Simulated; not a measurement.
An added C started as a split pair with a Ag atom in chalcopyrite AgInS2, 65 atoms, charge 0

All numbers come from an electronic-structure code (PAW, plane waves, no spin–orbit coupling) at the single k point (¼, ¼, ¼) without its symmetry partners. The atoms were relaxed with PBEsol in a fixed cell; other functionals are single points on those atoms unless said otherwise. The valence top and gap of the host come from the perfect supercell at Γ, which can miss a band edge that doesn't fold there, PBEsol gap 0.24 eV, HSE06 gap 1.42 eV, r²SCAN gap 0.75 eV.

Relaxed structure:

```
Ag In S C
1.0
    11.60643   -0.00016   -0.00013
    -0.00016   11.60643   -0.00013
    -0.00012   -0.00012   11.32739
Ag In S C
16 16 32 1
Direct
  0.99459 0.99924 0.99933
  0.00762 0.51257 0.98445
  0.49368 0.99723 0.01455
  0.49771 0.49727 0.99760
  0.00077 0.24676 0.24349
  0.99886 0.74815 0.25332
  0.51306 0.27777 0.26137
  0.51085 0.73078 0.25321
  0.24508 0.00047 0.75053
  0.23872 0.51102 0.75952
  0.74446 0.99335 0.73772
  0.74492 0.49941 0.74276
  0.24711 0.23888 0.48986
  0.24787 0.75098 0.49597
  0.74527 0.25026 0.47962
  0.74036 0.73486 0.49023
  0.99203 0.99743 0.49584
  0.99473 0.49804 0.49668
  0.49720 0.00043 0.49404
  0.46112 0.50563 0.54099
  0.25341 0.99867 0.24900
  0.24715 0.49440 0.24948
  0.74341 0.99692 0.24176
  0.76713 0.47459 0.22881
  0.24972 0.24494 0.99887
  0.24601 0.75037 0.00225
  0.75034 0.24134 0.98887
  0.74745 0.74671 0.99795
  0.00004 0.24490 0.74742
  0.99664 0.75140 0.74420
  0.49593 0.24324 0.75060
  0.49316 0.76457 0.75859
  0.12767 0.11729 0.12136
  0.12528 0.62267 0.12589
  0.62460 0.12884 0.12269
  0.63416 0.61212 0.12058
  0.11811 0.11873 0.61931
  0.11861 0.62445 0.61983
  0.62009 0.12646 0.61745
  0.60895 0.63426 0.63622
  0.37104 0.37088 0.12400
  0.37411 0.86282 0.13337
  0.89045 0.36372 0.09536
  0.87063 0.87067 0.12390
  0.38229 0.12793 0.36308
  0.37197 0.61557 0.37753
  0.86970 0.12140 0.36623
  0.87156 0.61330 0.36442
  0.12034 0.37236 0.37299
  0.12238 0.87882 0.37205
  0.65380 0.43832 0.46741
  0.62158 0.87458 0.37100
  0.12386 0.36584 0.87343
  0.12085 0.87018 0.87361
  0.62197 0.36848 0.86983
  0.62444 0.87944 0.88081
  0.34954 0.35905 0.64166
  0.37213 0.87837 0.62060
  0.87624 0.36921 0.62369
  0.86915 0.86584 0.61306
  0.37417 0.11828 0.87700
  0.37269 0.63004 0.87693
  0.87216 0.11660 0.86334
  0.86995 0.62712 0.86592
  0.64381 0.37589 0.33460
```

Chemical potentials μ are those of reference phases of the elements at zero temperature by the same functional (the usual solids, diamond for C, grey Sn, and the molecules H2, N2, O2, F2, Cl2, Br2 and S8).

```tsv
functional	E(defect) − E(host) − Σ nμ + q·E_VBM (eV)	monopole (eV)	alignment (eV)	formation energy at E_F = VBM (eV)	moment (μB)	wall time, shared host
PBEsol	4.44	0.00	0.00	4.44	0 (no spin)	38 s on NVIDIA GB300 (relaxation)
HSE06	5.01	0.00	0.00	5.01	0 (no spin)	53 s on NVIDIA GB300
r²SCAN	4.63	0.00	0.00	4.63	0 (no spin)	8.9 s on NVIDIA GB300
```

HSE06 one-electron levels near the gap (the ten most localised at most), from the host's valence top:

| level (eV) | spin | filling | atoms sharing it | element of the atom with most weight |
| --- | --- | --- | --- | --- |
| -0.20 | both | 2.00 | 47.8 | spread |
| 0.42 | both | 2.00 | 7.3 | C |

r²SCAN one-electron levels near the gap (the ten most localised at most), from the host's valence top:

```
level (eV)  spin  filling  atoms sharing it  element of the atom with most weight
     -0.19  both     2.00              46.0                                spread
      0.37  both     2.00               7.7                                     C
```

All elements are taken at their own reference at once; growth conditions shift these energies, within the limits that competing phases set.

One k point and a cell of this size can leave errors of several tenths of an eV in such numbers.
